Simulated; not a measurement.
# Be3ZnSe4: which arrangement of Be and Zn?

Level of theory: DFT PBE, scalar-relativistic, plane waves, PAW. Settings: cutoff 420 eV, Γ-centred meshes spaced at most about 0.3 Å⁻¹ (2π included), Gaussian smearing. No spin polarisation.

All energies are static (0 K, no zero-point motion). Each row is a relaxed arrangement of Be and Zn on shared sites of the zinc blende type. The column n gives the unlike atoms among the 12 nearest shared sites, averaged over those sites; energies count from the lowest row.

```tsv
row	space group	source	atoms	n (of 12)	V (Å³/atom)	gap on mesh (eV)	ΔE (meV/atom)
1	P-4m2 (No. 115)	invented	8	4.00	18.80	2.61	6.1
2	Pmm2 (No. 25)	invented	8	5.00	18.78	2.53	?
3	I-42m (No. 121)	invented	8	6.00	18.76	2.74	0.0
```

The cell of row 2:

```cif
data_structure
_symmetry_space_group_name_H-M 'Pmm2'
_symmetry_Int_Tables_number 25
_cell_length_a 3.7477
_cell_length_b 7.5240
_cell_length_c 5.3275
_cell_angle_alpha 90.000
_cell_angle_beta 90.000
_cell_angle_gamma 90.000
_cell_volume 150.22
loop_
_atom_site_label
_atom_site_type_symbol
_atom_site_symmetry_multiplicity
_atom_site_Wyckoff_symbol
_atom_site_fract_x
_atom_site_fract_y
_atom_site_fract_z
_atom_site_occupancy
Be1 Be 1 b 0.00000 0.50000 0.00309 1
Be2 Be 2 h 0.50000 0.74009 0.50017 1
Zn1 Zn 1 a 0.00000 0.00000 0.00066 1
Se1 Se 2 g 0.00000 0.26700 0.26283 1
Se2 Se 1 c 0.50000 0.00000 0.70999 1
Se3 Se 1 d 0.50000 0.50000 0.76025 1
```

Question: Take rows 1 and 3 to fix a model with nearest pairs alone, and estimate the missing value.

Answer: The slope is (0.0 − 6.1)/(6.00 − 4.00) = -3.05 meV/atom for each unlike neighbour. At n = 5.00 that gives 6.1 + (-3.05) × (5.00 − 4.00) = 3.0 meV/atom. The computed value is 3.8 meV/atom, so the model is off by -0.8. For this one row the model comes near; strain from unlike sizes and farther pairs are left out.

Kohn–Sham gaps at this level usually fall short of measured ones. Only small cells were tried; in real samples the shared sites are often disordered. Some candidate types were left out of the draw beforehand, so a known form may be missing.

Run times: 3 of the runs behind this (PBE cell relaxation; inputs of 8 atoms) needed 59 s to 2.4 min of wall time each, on one thread of Arm Neoverse V1. Launch command: `dft run input.yaml --threads 1 --pin off --max-ram 2560MiB --backend cpu --events-out ev --progress --plain --runs-dir out`. The hosts were shared, and the program was a development build.
